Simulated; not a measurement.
# Polymorphs and borrowed structures of Sr3MoP4

Sr3MoP4 was placed in 7 structures, borrowed from other compounds or built from prototypes, and relaxed with PBEsol and then r2SCAN+rVV10, symmetry kept. Energies are static, from a final single point; gaps are the least over its mesh and special points. Computed values alone, no measurements; non-magnetic cells, some hypothetical.

```csv
start,ends in,volume (Å³/atom),"energy, r2SCAN+rVV10 (meV/atom)","gap, r2SCAN+rVV10 (eV)",shaken (PBEsol)
Mg3NiO4 type (No. 221),Pm-3m,23.73,551,metal,falls 505 meV
Al3GaN4 type (No. 6),Pm,30.97,228,metal,falls 192 meV
Ca3CdO4 type (No. 123),P4/mmm,24.81,324,metal,falls 305 meV
Na3PSe4 type (No. 217),I-43m,25.61,0,0.10,falls 40 meV
Sr3PbS4 type (No. 47),Pmmm,24.08,233,metal,falls 125 meV
Mn3CdTe4 type (No. 160),R3m,30.86,644,metal,falls 373 meV
Li3SbS4 type (No. 121),I-42m,32.78,212,0.57,returns (8 atoms)
```
Energies count from the lowest cell; the last column tells what a randomly displaced small cell does when relaxed without symmetry, which tests only the distortions that fit it.

Of the symmetric cells the lowest is the one started from Na3PSe4 type (No. 217), which ends in I-43m (No. 217), 212 meV an atom below the next (Li3SbS4 type (No. 121)). With PBEsol alone and the shaken cells counted, the lowest of the cells computed is the shaken one from Na3PSe4 type (No. 217) (R3m), about 40 meV an atom below the lowest symmetric cell, that from Na3PSe4 type (No. 217). Other structures, not tried here, could lie lower.

The cells shaken are PBEsol's, whose volumes can differ from those tabled by ten per cent. The falls are PBEsol's, in meV an atom on the shaken cell's own mesh; a cell that falls isn't a minimum, and its place in the table may change once it distorts.

The cells in order of energy (the first three):
- Na3PSe4 type (No. 217): I-43m, 25.61 Å³ an atom. Sr has 4 P at 3.04 Å; Mo has 4 P at 2.31 Å; P has 1 Mo at 2.31 Å and 3 Sr at 3.04 Å.
- Li3SbS4 type (No. 121): I-42m, 32.78 Å³ an atom. Around Sr lie 4 P at 3.03 Å; around Sr lie 4 P at 2.95 Å; around Mo lie 4 P at 2.29 Å; around P lie 1 Mo at 2.29 Å and 3 Sr at 2.95–3.03 Å.
- Al3GaN4 type (No. 6): Pm, 30.97 Å³ an atom. Sr has 4 P at 3.01–3.17 Å; Sr has 5 P at 2.85–3.18 Å; Sr has 5 P at 2.85–3.08 Å; Mo has 4 P at 2.21–2.46 Å; P has 1 Mo at 2.21 Å and 3 Sr at 2.85–2.86 Å; P has 5 Sr at 2.85–3.02 Å; P has 2 Mo at 2.46 Å and 2 Sr at 3.10–3.18 Å; P has 1 Mo at 2.24 Å and 4 Sr at 3.05–3.17 Å.

The lowest symmetric cell:
```yaml
crystal:
  lattice:
    - [-3.71372, 3.71372, 3.71372]
    - [3.71372, -3.71372, 3.71372]
    - [3.71372, 3.71372, -3.71372]
  atoms:
    - { symbol: Sr, position: [0.00000, 0.50000, 0.50000] }
    - { symbol: Sr, position: [0.50000, 0.00000, 0.50000] }
    - { symbol: Sr, position: [0.50000, 0.50000, 0.00000] }
    - { symbol: Mo, position: [0.00000, 0.00000, 0.00000] }
    - { symbol: P, position: [0.35889, 0.00000, 0.00000] }
    - { symbol: P, position: [0.00000, 0.35889, 0.00000] }
    - { symbol: P, position: [0.00000, 0.00000, 0.35889] }
    - { symbol: P, position: [0.64111, 0.64111, 0.64111] }
```

The runs are scalar-relativistic, without spin-orbit coupling.

Wall-clock times with 8 atoms in the input: r2SCAN+rVV10 single point (7 runs), 13 to 79 s each; PBEsol relaxation (14 runs), 14 s to 9.4 min each; r2SCAN+rVV10 relaxation (7 runs), 32 s to 3.2 min each. They ran on 4 threads of Arm Neoverse V1 or Arm Neoverse V2. Launch command: `dft run input.yaml --threads 4 --pin off --max-ram 4608MiB --backend cpu --events-out ev --progress --plain --runs-dir out`. Each time covers all that its run computed. The hosts were shared with other jobs. The program was a development build.
